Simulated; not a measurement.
Structure: InB3As4 as one 8-atom ordering (P-4m2) on the zincblende lattice, at its r2SCAN minimum. It is tetragonal, P-4m2 (No. 115); conventional cell a = 3.552 Å, c = 10.624 Å, 16.76 Å³ an atom. B has 4 As at 2.11–2.13 Å; As has 4 B at 2.13 Å; B has 4 As at 2.13 Å; As has 2 B at 2.11 Å and 2 In at 2.55 Å; In has 4 As at 2.55 Å.

```yaml
crystal:
  lattice:
    - [3.55202, 0.00000, 0.00000]
    - [0.00000, 3.55202, 0.00000]
    - [0.00000, 0.00000, 10.62427]
  atoms:
    - { symbol: B, position: [0.00000, 0.00000, 0.77946] }
    - { symbol: As, position: [0.00000, 0.50000, 0.89000] }
    - { symbol: B, position: [0.50000, 0.50000, 0.00000] }
    - { symbol: As, position: [0.50000, 0.00000, 0.11000] }
    - { symbol: B, position: [0.00000, 0.00000, 0.22054] }
    - { symbol: As, position: [0.00000, 0.50000, 0.32746] }
    - { symbol: In, position: [0.50000, 0.50000, 0.50000] }
    - { symbol: As, position: [0.50000, 0.00000, 0.67254] }
```

3 runs of the program on this cell differ in the functional (and in the settings that go with it). Levels are in eV from each run's valence top; v1 is the last filled band, c1 the first empty one.

Run A, mean stress -0.7 GPa (compression positive):
```
point     v2     v1    c1    c2
    Γ   0.00   0.00  0.72  0.74
    X  -2.66  -0.35  1.04  1.26
    M  -4.67  -4.25  0.73  0.94
```

Run B, mean stress +2.0 GPa (compression positive):
```
point     v2     v1    c1    c2
    Γ   0.00   0.00  0.08  0.11
    X  -2.51  -0.30  0.37  0.52
    M  -4.34  -3.91  0.11  0.35
```

Run C, mean stress 0.0 GPa (compression positive):
```
point     v2     v1    c1    c2
    Γ   0.00   0.00  0.30  0.30
    X  -2.59  -0.34  0.60  0.80
    M  -4.52  -4.07  0.35  0.61
```

Question: Match the runs to PBE, r2SCAN, HSE06.

Answer: A is HSE06, B is PBE, C is r2SCAN. In order of the gap: PBE 0.03, r2SCAN 0.26, HSE06 0.68 eV.

Values at 0 K without nuclear motion; spin polarisation is off, and the phase may be a hypothetical one.

Spin-orbit coupling is left out, which matters wherever the heavy atoms make up the band edges.

The stress of a hybrid is loosely converged in these runs.

Gaps or overlaps of about a tenth of an eV are at the limit of these meshes: between the points read a gap can be smaller or closed.

The meshes of the hybrids are coarse, so their gaps aren't converged to the digits shown.

Wall-clock times with 8 atoms in the input: PBE band structure, 19 s; r2SCAN single point, 24 s; PBE relaxation, 31 s; r2SCAN relaxation, 54 s; HSE06 single point, 89 s. They ran on 4 threads of Arm Neoverse V1. Launch command: `dft run input.yaml --threads 4 --pin off --max-ram 6451MiB --backend cpu --events-out ev --progress --plain --runs-dir out`. This isn't a like-for-like benchmark. The hosts were shared, and the program was a development build.
